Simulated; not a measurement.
# A free layer of BeTe

An exercise on one series of results from a longer session: the logs are not shown, and one member is left open.

Computed with an electronic-structure code (DFT PBE+D3(BJ), scalar-relativistic, plane waves, PAW, unless a step's input says otherwise).

**The starting structure**

Symmetry: P3m1, No. 156, trigonal system. The conventional cell has a = 3.971 Å, b = 3.971 Å, c = 28.000 Å, α = 90.00°, β = 90.00°, γ = 120.00°. Be (site symmetry 3m) has 3 Te at 2.34 Å as nearest neighbours. Te (site symmetry 3m) is surrounded by 3 Be at 2.34 Å.

As a file:

```cif
data_structure
_symmetry_space_group_name_H-M 'P 1'
_symmetry_Int_Tables_number 1
_cell_length_a 3.9711
_cell_length_b 3.9711
_cell_length_c 28.0000
_cell_angle_alpha 90.000
_cell_angle_beta 90.000
_cell_angle_gamma 120.000
_cell_volume 382.40
loop_
_atom_site_label
_atom_site_type_symbol
_atom_site_fract_x
_atom_site_fract_y
_atom_site_fract_z
_atom_site_occupancy
Be1 Be 0.33333 0.66667 0.50836 1
Te1 Te 0.66667 0.33333 0.49164 1
```

The first run:

The sheet is isolated along c: the input cuts the Coulomb interaction between periodic copies.

Contents of input.yaml:

```yaml
crystal:
  lattice:
    - [3.9711116831, 0.0, 0.0]
    - [-1.9855558416, 3.4390835989, 0.0]
    - [0.0, 0.0, 28.0]
  atoms:
    - { symbol: Be, position: [0.3333333333, 0.6666666667, 0.5083571429] }
    - { symbol: Te, position: [0.6666666667, 0.3333333333, 0.4916428571] }
  periodic: [true, true, false]
basis:
  ecutwfc: 420
kpoints:
  mp_grid: { grid: [6, 6, 1] }
hamiltonian:
  xc: pbe
  dispersion: d3bj
scf:
  occupations: { method: gaussian, width: 0.1 }
output:
  forces: true
  stress: true
  eigenvalues: true
```

Among the steps run: Quick check of gap and forces; Full relaxation; Bands, density of states and charges of the sheet; +2 % Biaxial strain; -2 % Biaxial strain; +4 % Biaxial strain; -4 % Biaxial strain; +7 % Biaxial strain.

One of the session's tables, all rows but one given; the rest of the session is left out.

It belongs to the step «Response to biaxial strain». 

```
strain (%)  energy (meV/cell)
        -4              120.7
        -2               28.3
         0                0.0
        +2                  ?
        +4               96.2
        +7              270.6
```

Q: Estimate the row for strain (%) = +2 from the others.

Worked estimate for «energy (meV/cell)». A straight line through the neighbours (0, 0.0) and (4, 96.2) gives 0.0 + (96.2 − 0.0) × (2 − 0) / (4 − 0) = 48.1; a parabola fitted to 4 rows on both sides gives 27.0.

As computed: energy (meV/cell): 25.6. In «energy (meV/cell)» the line misses by +22.5 and the parabola by +1.4.

To keep in mind: Atoms relax at each strain within the cell's symmetry; the sheet stays flat, and buckling was not tested. Warnings in the runs' records: structure snapped to symmetry, stress scf threshold loose.

Wall time of the runs with 2 atoms in the input, where recorded: PBE+D3(BJ) relaxation (5 runs), 17 to 21 s each; PBE+D3(BJ) single point (2 runs), 5.5 to 88 s each; PBE+D3(BJ) cell relaxation, 63 s. They ran on one thread (processor not recorded). Each time covers all that its run computed. The program was a development build.
